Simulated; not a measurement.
The calculation used an electronic-structure code, DFT PBE, scalar-relativistic, plane waves, PAW, and for the lanthanide a 4f-in-core norm-conserving potential. All cells share a 690 eV cutoff and Γ-centred k meshes spaced about 0.3 Å⁻¹ or finer (0.25 for metals, 2π included). No spin polarisation.

Temperature and zero-point effects are left out.

Compare these two cells of TmMg, each relaxed at this level.

A.

Space group Fd-3m:1 (No. 227). a = 7.525 Å, b = 7.525 Å, c = 7.525 Å, α = 90.00°, β = 90.00°, γ = 90.00°
```csv
atom,site,symmetry,x,y,z
Tm,8a,-43m,0.2500,0.2500,0.2500
Mg,8b,-43m,0.0000,0.0000,0.5000
```

B.

Space group R-3m:H (No. 166). a = 3.433 Å, b = 3.433 Å, c = 16.049 Å, α = 90.00°, β = 90.00°, γ = 120.00°
```csv
atom,site,symmetry,x,y,z
Tm,3a,-3m,0.0000,0.0000,0.0000
Mg,3b,-3m,0.6667,0.3333,0.8333
```

Problem. Which form is favoured at zero pressure, and by what margin per atom?

Solution. B is lower, by 42 meV/atom. A has the NaTl (B32) type, space group Fd-3m (No. 227), 26.6 Å³/atom and no gap on its mesh; B has the CuPt (L1_1) type, space group R-3m (No. 166), 27.3 Å³/atom and no gap. Counting all near atoms (those within 1.25 times the shortest distance at each site; a plus sign parts nearer from farther groups), A has Tm 8+6, Mg 8+6 and B has Tm 12, Mg 12. Both come from trial cells of a structure search, whose lowest cell (caesium chloride type, Pm-3m, 26.1 Å³/atom) lies 89 meV/atom below the lower of the two. The part of the Crystallography Open Database at hand lists TmMg in space group No. 221, which no cell shown has.

With atoms moved at random, B came back. A had no clear such test and can be a saddle point. Some types were kept out of the candidates beforehand, so the set may lack a known form.

The lanthanide is trivalent by construction, without f bands, f moments or other valences.

Cost: 3 of the runs behind this (PBE cell relaxation; inputs of 2 to 4 atoms) took 17 s to 3.6 min of wall time each, on one thread of Arm Neoverse V2. Launch command: `dft run input.yaml --threads 1 --pin off --max-ram 2816MiB --backend cpu --events-out ev --progress --plain --runs-dir out`. The hosts were shared, so the times are rough. The program was a development build.
